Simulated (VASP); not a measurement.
# SiC₅₃: charge states: Si on C

SiC₅₃, defect, 54 atoms in the cell. PBE, charged point defect in a supercell; PAW potentials C, Si (PBE set).

Defect: Si on C; Charges run (e): (1 0 -1); Atoms relaxed: yes.

## Input

INCAR.step1:
```
ALGO     = Normal         # electronic algorithm
EDIFF    = 1E-7           # SCF threshold, eV
EDIFFG   = -0.005         # ionic threshold
ENCUT    = 600            # plane-wave cutoff, eV
IBRION   = 2              # ionic algorithm
ISIF     = 3              # what is computed and relaxed
ISMEAR   = 0              # smearing method
KPAR     = 4            
LASPH    = T              # aspherical terms in the spheres
LCHARG   = F              # write CHGCAR
LREAL    = F              # projectors in reciprocal space
LWAVE    = F              # write WAVECAR
NELM     = 100            # most SCF steps
NSW      = 30             # ionic steps
PREC     = Accurate       # precision mode
SIGMA    = 0.05           # smearing width, eV
```

INCAR.step2:
```
ALGO     = Normal         # electronic algorithm
EDIFF    = 1E-8           # SCF threshold, eV
ENCUT    = 560            # plane-wave cutoff, eV
IBRION   = 8              # ionic algorithm
ISMEAR   = 0              # smearing method
KPAR     = 4            
LASPH    = T              # aspherical terms in the spheres
LCHARG   = F              # write CHGCAR
LEPSILON = T              # dielectric tensor by DFPT
LREAL    = F              # projectors in reciprocal space
LWAVE    = F              # write WAVECAR
NELM     = 100            # most SCF steps
PREC     = Accurate       # precision mode
SIGMA    = 0.05           # smearing width, eV
```

INCAR.step3, as INCAR.step2 but for:
```
- EDIFF = 1E-8
- ENCUT = 560
- IBRION = 8
- LEPSILON = T
+ EDIFF = 1E-6
+ EDIFFG = -0.01
+ ENCUT = 370
+ IBRION = 2
+ ISIF = 3
+ NSW = 25
```

INCAR.step4, as INCAR.step3 but for:
```
- EDIFFG = -0.01
- ENCUT = 370
- IBRION = 2
- ISIF = 3
- NSW = 25
+ ENCUT = 500
```

INCAR.step5, as INCAR.step4 but for:
```
- KPAR = 4
- LREAL = F
+ ISYM = 2
+ KPAR = 2
+ LREAL = Auto
+ NCORE = 4
```

INCAR.step6, as INCAR.step5 but for:
```
- EDIFF = 1E-6
- ISYM = 2
+ EDIFF = 1E-5
+ EDIFFG = -0.03
+ IBRION = 2
+ ISYM = 0
+ NSW = 40
+ POTIM = 0.4
```

INCAR.step7, as INCAR.step6 but for:
```
+ ISPIN = 2
+ NELECT = 215.0
+ NUPDOWN = 1
```

INCAR.step8, as INCAR.step7 but for:
```
- NELECT = 215.0
+ NELECT = 217.0
```

KPOINTS.step1:
```
k-points
0
Gamma
  11 11 11
```

KPOINTS.step3:
```
k-points
0
Gamma
  8 8 8
```

KPOINTS.step5:
```
k-points
0
Gamma
  2 2 2
```

POSCAR.step1:
```
C
1.0
    0.0000000000      1.7833700000      1.7833700000
    1.7833700000      0.0000000000      1.7833700000
    1.7833700000      1.7833700000      0.0000000000
C
2
Direct
    0.2500000000      0.2500000000      0.2500000000
    0.0000000000      0.0000000000      0.0000000000
```

POSCAR.step2:
```
C
1.0
    0.0000000000      1.7857859315      1.7857859315
    1.7857859315      0.0000000000      1.7857859315
    1.7857859315      1.7857859315      0.0000000000
C
2
Direct
    0.2500000000      0.2500000000      0.2500000000
    0.0000000000      0.0000000000      0.0000000000
```

POSCAR.step3:
```
Si
1.0
    0.0000000000      2.7218511900      2.7218511900
    2.7218511900      0.0000000000      2.7218511900
    2.7218511900      2.7218511900      0.0000000000
Si
2
Direct
    0.0000000000      0.0000000000      0.0000000000
    0.2500000000      0.2500000000      0.2500000000
```

POSCAR.step4:
```
Si
1.0
    0.0000000000      2.7340025822      2.7340025822
    2.7340025822      0.0000000000      2.7340025822
    2.7340025822      2.7340025822      0.0000000000
Si
2
Direct
    0.0000000000      0.0000000000      0.0000000000
    0.2500000000      0.2500000000      0.2500000000
```

POSCAR.step5:
```
C
1.0
    0.0000000000      5.3573577944      5.3573577944
    5.3573577944      0.0000000000      5.3573577944
    5.3573577944      5.3573577944      0.0000000000
C
54
Direct
    0.0833333330      0.0833333330      0.0833333330
    0.0833333330      0.0833333330      0.4166666670
    0.0833333330      0.0833333330      0.7500000000
    0.0833333330      0.4166666670      0.0833333330
    0.0833333330      0.4166666670      0.4166666670
    0.0833333330      0.4166666670      0.7500000000
    0.0833333330      0.7500000000      0.0833333330
    0.0833333330      0.7500000000      0.4166666670
    0.0833333330      0.7500000000      0.7500000000
    0.4166666670      0.0833333330      0.0833333330
    0.4166666670      0.0833333330      0.4166666670
    0.4166666670      0.0833333330      0.7500000000
    0.4166666670      0.4166666670      0.0833333330
    0.4166666670      0.4166666670      0.4166666670
    0.4166666670      0.4166666670      0.7500000000
    0.4166666670      0.7500000000      0.0833333330
    0.4166666670      0.7500000000      0.4166666670
    0.4166666670      0.7500000000      0.7500000000
    0.7500000000      0.0833333330      0.0833333330
    0.7500000000      0.0833333330      0.4166666670
    0.7500000000      0.0833333330      0.7500000000
    0.7500000000      0.4166666670      0.0833333330
    0.7500000000      0.4166666670      0.4166666670
    0.7500000000      0.4166666670      0.7500000000
    0.7500000000      0.7500000000      0.0833333330
    0.7500000000      0.7500000000      0.4166666670
    0.7500000000      0.7500000000      0.7500000000
    0.0000000000      0.0000000000      0.0000000000
    0.0000000000      0.0000000000      0.3333333330
    0.0000000000      0.0000000000      0.6666666670
    0.0000000000      0.3333333330      0.0000000000
    0.0000000000      0.3333333330      0.3333333330
    0.0000000000      0.3333333330      0.6666666670
    0.0000000000      0.6666666670      0.0000000000
    0.0000000000      0.6666666670      0.3333333330
    0.0000000000      0.6666666670      0.6666666670
    0.3333333330      0.0000000000      0.0000000000
    0.3333333330      0.0000000000      0.3333333330
    0.3333333330      0.0000000000      0.6666666670
    0.3333333330      0.3333333330      0.0000000000
    0.3333333330      0.3333333330      0.3333333330
    0.3333333330      0.3333333330      0.6666666670
    0.3333333330      0.6666666670      0.0000000000
    0.3333333330      0.6666666670      0.3333333330
    0.3333333330      0.6666666670      0.6666666670
    0.6666666670      0.0000000000      0.0000000000
    0.6666666670      0.0000000000      0.3333333330
    0.6666666670      0.0000000000      0.6666666670
    0.6666666670      0.3333333330      0.0000000000
    0.6666666670      0.3333333330      0.3333333330
    0.6666666670      0.3333333330      0.6666666670
    0.6666666670      0.6666666670      0.0000000000
    0.6666666670      0.6666666670      0.3333333330
    0.6666666670      0.6666666670      0.6666666670
```

POSCAR.step6:
```
SiC53
1.0
    0.0000000000      5.3573577944      5.3573577944
    5.3573577944      0.0000000000      5.3573577944
    5.3573577944      5.3573577944      0.0000000000
C Si
53 1
Direct
    0.0847612760      0.0866838660      0.4142494300
    0.0822973750      0.0870758500      0.7470414520
    0.0793761590      0.4153787180      0.0943648910
    0.0833333330      0.4166666670      0.4166666670
    0.0858905640      0.4144267570      0.7427949560
    0.0865438710      0.7374938350      0.0784801950
    0.0828480190      0.7481147420      0.4130828100
    0.0833333330      0.7500000000      0.7500000000
    0.4185425910      0.0805054470      0.0892410960
    0.4166666670      0.0833333330      0.4166666670
    0.4103949180      0.0922369760      0.7513066140
    0.4166666670      0.4166666670      0.0833333330
    0.4166666670      0.4166666670      0.4166666670
    0.4166666670      0.4166666670      0.7500000000
    0.4108802320      0.7502426570      0.0898290730
    0.4166666670      0.7500000000      0.4166666670
    0.4166666670      0.7500000000      0.7500000000
    0.7525572310      0.0824187030      0.0773602400
    0.7523892370      0.0797494770      0.4127094920
    0.7500000000      0.0833333330      0.7500000000
    0.7501119960      0.4192052310      0.0848266070
    0.7500000000      0.4166666670      0.4166666670
    0.7500000000      0.4166666670      0.7500000000
    0.7500000000      0.7500000000      0.0833333330
    0.7500000000      0.7500000000      0.4166666670
    0.7500000000      0.7500000000      0.7500000000
    0.0048904700      0.0009706280      0.9941389020
    0.9953801850      0.0159313610      0.3285455250
    0.0000000000      0.0000000000      0.6666666670
    0.9988893780      0.3364225430      0.0069530540
    0.0139341080      0.3340333050      0.3302814560
    0.9995146860      0.3364878730      0.6769702530
    0.0000000000      0.6666666670      0.0000000000
    0.0069437210      0.6646320820      0.3263522800
    0.0000000000      0.6666666670      0.6666666670
    0.3412196840      0.9953241880      0.9950628650
    0.3238417140      0.0045451510      0.3339773070
    0.3370945160      0.0092302960      0.6541698350
    0.3354519150      0.3292921620      0.0003453190
    0.3333333330      0.3333333330      0.3333333330
    0.3347146110      0.3366745330      0.6751409930
    0.3442995600      0.6607962360      0.9894257580
    0.3340799700      0.6795274840      0.3279762150
    0.3333333330      0.6666666670      0.6666666670
    0.6666666670      0.0000000000      0.0000000000
    0.6726117610      0.0010359580      0.3224417700
    0.6666666670      0.0000000000      0.6666666670
    0.6746556790      0.3267442640      0.0069623870
    0.6635494580      0.3283122010      0.3336319880
    0.6666666670      0.3333333330      0.6666666670
    0.6666666670      0.6666666670      0.0000000000
    0.6666666670      0.6666666670      0.3333333330
    0.6666666670      0.6666666670      0.6666666670
    0.0810000940      0.0828666850      0.0875331650
```

POSCAR.step7:
```
SiC53
1.0
    0.0000000000      5.3573577944      5.3573577944
    5.3573577944      0.0000000000      5.3573577944
    5.3573577944      5.3573577944      0.0000000000
C Si
53 1
Direct
    0.0831041550      0.0826950500      0.4210184490
    0.0831784350      0.0826672720      0.7463844570
    0.0831116280      0.4220256770      0.0817390290
    0.0838625270      0.4170731590      0.4160948260
    0.0830892230      0.4220667030      0.7464415710
    0.0831447300      0.7474261620      0.0817585630
    0.0830864020      0.7474594600      0.4210975780
    0.0846217220      0.7501841200      0.7493092010
    0.4224743330      0.0826943270      0.0816829400
    0.4175166510      0.0834249810      0.4161152680
    0.4224408900      0.0827528050      0.7464465290
    0.4175890680      0.4170595190      0.0824639650
    0.4175349100      0.4171651320      0.4162271680
    0.4176010030      0.4172642680      0.7492836890
    0.4225307380      0.7473859550      0.0817086520
    0.4176178230      0.7502117100      0.4162615660
    0.4176693470      0.7500968070      0.7492116640
    0.7478188480      0.0826542030      0.0817511010
    0.7477031050      0.0827972300      0.4211418880
    0.7506005420      0.0841943550      0.7493083520
    0.7478294470      0.4220015270      0.0817602080
    0.7505798830      0.4172380780      0.4163225350
    0.7505446510      0.4171737460      0.7492444580
    0.7506095050      0.7501715550      0.0832597690
    0.7505089650      0.7501661530      0.4162803270
    0.7506007780      0.7502119490      0.7492821130
    0.9917221730      0.9912165020      0.9902564790
    0.9915977340      0.9913113270      0.3600020540
    0.0015360240      0.0010996170      0.6653103850
    0.9916682560      0.3610294550      0.9902916920
    0.0001499430      0.3340511180      0.3330875770
    0.0002244070      0.3340316200      0.6658633790
    0.0015141400      0.6662664130      0.0002043680
    0.0001886650      0.6668711060      0.3331441060
    0.0015348040      0.6663046070      0.6653806080
    0.3613961170      0.9912498650      0.9903182350
    0.3344693950      0.9997749980      0.3330308390
    0.3345026240      0.9997751900      0.6658879360
    0.3344946530      0.3340424160      0.9988202560
    0.3341354750      0.3337136090      0.3327658250
    0.3344485920      0.3341215000      0.6659791410
    0.3345106720      0.6668301550      0.9988778260
    0.3344848710      0.6669130800      0.3331100720
    0.3343166990      0.6669521410      0.6659890260
    0.6667361380      0.0010485760      0.0001686570
    0.6672444540      0.9997883410      0.3331445590
    0.6666496700      0.0012160590      0.6653809990
    0.6673060470      0.3339904970      0.9988686130
    0.6672357950      0.3341713290      0.3331765050
    0.6673571380      0.3339086620      0.6660302620
    0.6667661210      0.6662366070      0.0001795360
    0.6673558040      0.6669542630      0.3329462150
    0.6673813920      0.6669000450      0.6659739240
    0.0841012040      0.0836615450      0.0827443240
```

Commands (each step's output is kept before the next begins):
```
cat potpaw_PBE.64/C/POTCAR > POTCAR
cp INCAR.step1 INCAR
cp KPOINTS.step1 KPOINTS
cp POSCAR.step1 POSCAR
mpirun -np 8 vasp_std > vasp.out
rm WAVECAR CHG
cp INCAR.step2 INCAR
cp POSCAR.step2 POSCAR
mpirun -np 8 vasp_std > vasp.out
cat potpaw_PBE.64/Si/POTCAR > POTCAR
rm WAVECAR CHG
cp INCAR.step3 INCAR
cp KPOINTS.step3 KPOINTS
cp POSCAR.step3 POSCAR
mpirun -np 8 vasp_std > vasp.out
rm WAVECAR CHG
cp INCAR.step4 INCAR
cp POSCAR.step4 POSCAR
mpirun -np 8 vasp_std > vasp.out
cat potpaw_PBE.64/C/POTCAR > POTCAR
rm WAVECAR CHG
cp INCAR.step5 INCAR
cp KPOINTS.step5 KPOINTS
cp POSCAR.step5 POSCAR
mpirun -np 8 vasp_std > vasp.out
cat potpaw_PBE.64/C/POTCAR potpaw_PBE.64/Si/POTCAR > POTCAR
rm WAVECAR CHG
cp INCAR.step6 INCAR
cp POSCAR.step6 POSCAR
mpirun -np 8 vasp_std > vasp.out
rm WAVECAR CHG
cp INCAR.step7 INCAR
cp POSCAR.step7 POSCAR
mpirun -np 8 vasp_std > vasp.out
rm WAVECAR CHG
cp INCAR.step8 INCAR
mpirun -np 8 vasp_std > vasp.out
```

## Result

- Host's gap on the mesh run (eV): 4.12

Formation energy at the valence top:

| Charge | Uncorrected (eV) | Point-charge term (eV) | Alignment term (eV) | Corrected (eV) | Carrier in a band |
|---|---|---|---|---|---|
| 0 | 4.70 | 0.00 | 0.00 | 4.70 | none |
| +1 | 4.62 | 0.53 | 0.12 | 5.26 | hole |
| -1 | 9.18 | 0.53 | -0.51 | 9.20 | electron |

Supercell on the primitive cell's vectors: (3 0 0), (0 3 0), (0 0 3).

Limits: PBE's gap of the host is below the measured one, so levels near the band edges can shift or sink into the bands; charges with an even number of electrons were run without spin, so a state with unpaired spins would lie lower than given; in charge +1, -1 the highest filled or the lowest empty level touches a band edge of the host, so the charge may be shallow there, or its level may have sunk into the band, and the corrections, made for a charge bound to the defect, may not hold.

VASP 6.6.1 took 1553 s on 8 cores (Intel Xeon 6975P-C (Granite Rapids)), a shared host.
